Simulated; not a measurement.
LuP (WC-type structure)

Method: PBE, scalar-relativistic; no spin polarisation; PAW, 420 eV, Γ-centred 10×10×10 mesh, 0.05 eV Gaussian smearing. The datasets are the program's generated set soft_2.

```xyz
2
Lattice="3.8194 0.0000 0.0000 -1.9097 3.3077 0.0000 0.0000 0.0000 3.4757" Properties=species:S:1:pos:R:3 pbc="T T T"
Lu    0.0000    0.0000    0.0000
P     1.9097    1.1026    1.7379
```

This is a trial structure: such lanthanide and actinide compounds mostly take the rock-salt structure.

The cell above was scaled in volume, and shape and atoms were relaxed at each volume within its symmetry. Energies are counted from the cell above.

Cell and atoms are those of this level's equilibrium.

```tsv
V (Å³/atom)	ΔE (meV/atom)	P (GPa)
20.75	18.9	5.2
21.08	9.8	3.7
21.52	2.4	1.7
21.96	0.0	0.0
22.39	2.2	-1.6
22.83	8.6	-3.0
23.49	25.0	-4.9
24.15	48.6	-6.6
```

Problem. What do the points give for the equilibrium volume, the bulk modulus and its pressure derivative (third-order Birch–Murnaghan)?

Solution. V0 = 21.95 Å³/atom, B0 = 83 GPa, B0′ = 4.0.

B0·V0 = 83.1 GPa × 21.95 Å³ = 11.39 eV/atom sets the scale: near the minimum ΔE ≈ ½ B0 V0 x², with x = V/V0 − 1, and a pressure of 0.8 GPa squeezes the volume by about 1 %. At the ends of the curve: x = −5.5 % predicts 17.2 meV/atom and the run gives 18.9; x = +10.0 % predicts 57.0 meV/atom and the run gives 48.6. The lopsidedness is anharmonic: atoms resist being pushed together more than being pulled apart.

Spin–orbit coupling, which matters for such heavy elements, is left out. The run is a metal.

Wall times with 2 atoms in the input, where recorded: PBE fixed-volume relaxation (7 runs), 15 to 17 s each; PBE single point, 20 s. They ran on 2 threads of Arm Neoverse V2. Launch command: `dft run input.yaml --threads 2 --pin off --max-ram 2662MiB --backend cpu --events-out ev --progress --plain --runs-dir out`. This isn't a like-for-like benchmark. The hosts were shared, and the program was a development build.
